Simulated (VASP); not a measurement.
Crystal: AlGaP2.

```
Al P Ga
1.0
     3.61789    0.00000    0.00000
     0.00000    3.61789    0.00000
     0.00000    0.00000    5.02800
Al P Ga
1 2 1
Cartesian
  0.0000 0.0000 0.0000
  0.0000 0.0000 2.5140
  1.8089 1.8089 0.0000
  1.8089 1.8089 2.5140
```

The cell was built by a generator and needn't be a form met in nature.

Base run:

| Item | Value |
| --- | --- |
| Program | VASP 6.6.1 |
| Functional | PBE |
| Potentials or basis | VASP PAW PBE potentials, release 64 (Al, P, Ga_d) |
| Cutoff | 520 eV |
| k mesh | 6 × 6 × 4 |
| Occupations | fermi-dirac, width 0.02 eV |
| Spin | no spin polarisation |

Its results: band gap on the k mesh none (metal or under the smearing width); pressure 1.9 GPa.

Problem. The run is repeated on the same cell with these changes: further incar settings from ALGO = Normal; EDIFF = 1e-07; NBANDS = 21 to ALGO = Fast; EDIFF = 1e-06; NBANDS = 21; dispersion from none to D3(BJ). What comes out?

Solution. Band gap on the k mesh none (metal or under the smearing width); pressure -1.9 GPa.

Caveats: pairwise dispersion overbinds metals, which lowers pressure and volume (some runs).

Wall time of the runs with 4 atoms in the input: PBE single point, 15 s; PBE+D3(BJ) single point, 17 s. They ran on one MPI rank of Intel Xeon 6975P-C (Granite Rapids). Launch command: `mpirun -np 1 vasp_std > vasp.out`. Each time covers all that its run computed. The hosts were shared with other jobs, which can slow a run.
